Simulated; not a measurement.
The calculation used DFT PBE, scalar-relativistic, plane waves, PAW, and for the lanthanide a 4f-in-core norm-conserving potential. Settings: cutoff 690 eV, Γ-centred meshes spaced at most about 0.3 Å⁻¹, and about 0.25 Å⁻¹ or finer for metals (2π included), Gaussian smearing. No spin polarisation.

These are static total energies at zero pressure.

**Question.** Order these relaxed structures of Tm2Ta by energy, lowest first, with the energy over the lowest of them.
A.

```cif
data_structure
_symmetry_space_group_name_H-M 'F-43m'
_symmetry_Int_Tables_number 216
_cell_length_a 6.9876
_cell_length_b 6.9876
_cell_length_c 6.9876
_cell_angle_alpha 90.000
_cell_angle_beta 90.000
_cell_angle_gamma 90.000
_cell_volume 341.19
loop_
_atom_site_label
_atom_site_type_symbol
_atom_site_symmetry_multiplicity
_atom_site_Wyckoff_symbol
_atom_site_fract_x
_atom_site_fract_y
_atom_site_fract_z
_atom_site_occupancy
Tm1 Tm 4 a 0.00000 0.00000 0.00000 1
Tm2 Tm 4 d 0.25000 0.25000 0.75000 1
Ta1 Ta 4 c 0.25000 0.25000 0.25000 1
```

B.

```cif
data_structure
_symmetry_space_group_name_H-M 'Fd-3m:1'
_symmetry_Int_Tables_number 227
_cell_length_a 8.3449
_cell_length_b 8.3449
_cell_length_c 8.3449
_cell_angle_alpha 90.000
_cell_angle_beta 90.000
_cell_angle_gamma 90.000
_cell_volume 581.11
loop_
_atom_site_label
_atom_site_type_symbol
_atom_site_symmetry_multiplicity
_atom_site_Wyckoff_symbol
_atom_site_fract_x
_atom_site_fract_y
_atom_site_fract_z
_atom_site_occupancy
Tm1 Tm 16 d 0.12500 0.62500 0.12500 1
Ta1 Ta 8 a 0.50000 0.00000 0.50000 1
```

C.

```cif
data_structure
_symmetry_space_group_name_H-M 'R-3m:H'
_symmetry_Int_Tables_number 166
_cell_length_a 3.2670
_cell_length_b 3.2670
_cell_length_c 24.1576
_cell_angle_alpha 90.000
_cell_angle_beta 90.000
_cell_angle_gamma 120.000
_cell_volume 223.30
loop_
_atom_site_label
_atom_site_type_symbol
_atom_site_symmetry_multiplicity
_atom_site_Wyckoff_symbol
_atom_site_fract_x
_atom_site_fract_y
_atom_site_fract_z
_atom_site_occupancy
Tm1 Tm 6 c 0.33333 0.66667 0.89735 1
Ta1 Ta 3 a 0.00000 0.00000 0.00000 1
```

**Answer.** C (0 meV/atom), B (612 meV/atom), A (986 meV/atom). Forms: C R-3m; B cubic Laves (C15) type, Fd-3m; A F-43m. Counting all near atoms (those within 1.25 times the shortest distance at each site; a plus sign parts nearer from farther groups; a slash parts the counts of unlike sites): C has Tm 9+3, Ta 12; B has Tm 6+6, Ta 16; A has Tm 8/4+6, Ta 4+6. All come from invented guesses. Even the lowest of the cells shown lies +0.31 eV/atom against the elements.

Spin–orbit coupling, which can matter for Ta, is left out. Cells relaxed within their symmetry can be saddle points. Some candidate types were left out of the draw beforehand, so a known form may be missing.

The lanthanide is trivalent by construction, without f bands, f moments or other valences. The reference runs of the other elements, and any phases without the lanthanide, used 420 eV, which shifts energies against them by under 10 meV/atom. The lanthanide's reference is the lowest of its hcp, dhcp and fcc cells.
